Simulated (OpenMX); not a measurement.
# TePd: single point with PBE

The system is TePd.

```
Pd Te
1.0
     4.03477    0.00000    0.00000
    -2.01739    3.49422    0.00000
     0.00000    0.00000    3.93774
Pd Te
1 1
Cartesian
  0.0000 0.0000 0.0000
  2.0174 1.1647 1.9689
```

Measurements of this composition are mostly on another form, of space group No. 194.

| Item | Value |
| --- | --- |
| Program | OpenMX 3.8.5 |
| Task | single point |
| Functional | PBE |
| Potentials or basis | OpenMX 2013 PBE set, Pd7.0-s3p2d2, Te7.0-s3p2d2f1, grid cutoff 500 Ry |
| k mesh | 7 × 7 × 5 |
| Occupations | fermi-dirac, width 0.05 eV |
| Spin | no spin polarisation |
| Mixing scheme | rmm-diisk |
| SCF threshold | 1e-08 Ha |
| Solver | band |
| Max SCF cycles | 100 |

```yaml
Pressure: -10.0 GPa
Largest_force: 0.005 eV/Å
Band_gap_on_the_k_mesh: none (metal or under the smearing width)
Mulliken_charges: Pd +0.37; Te -0.37 e
```

Forces on the atoms (eV/Å):
```
Pd   0.003  0.003  0.000
Te  -0.003 -0.004  0.000
```

Levels at points of the mesh, in eV from the Fermi level:
| k point | band 14 | band 15 | band 16 | band 17 | band 18 | band 19 |
| --- | --- | --- | --- | --- | --- | --- |
| (0.00, 0.00, 0.00) | -1.86 | -1.03 | 0.79 | 0.79 | 1.96 | 6.48 |

Wall time 73 s on 1 thread of Arm Neoverse V2 (shared host), peak memory 1.1 GiB.

Caveat: Mulliken charges move with the basis; the basis of atomic orbitals isn't converged, which shifts pressures, moduli and gaps. The run has no spin-orbit coupling, so splittings on Te are missing.
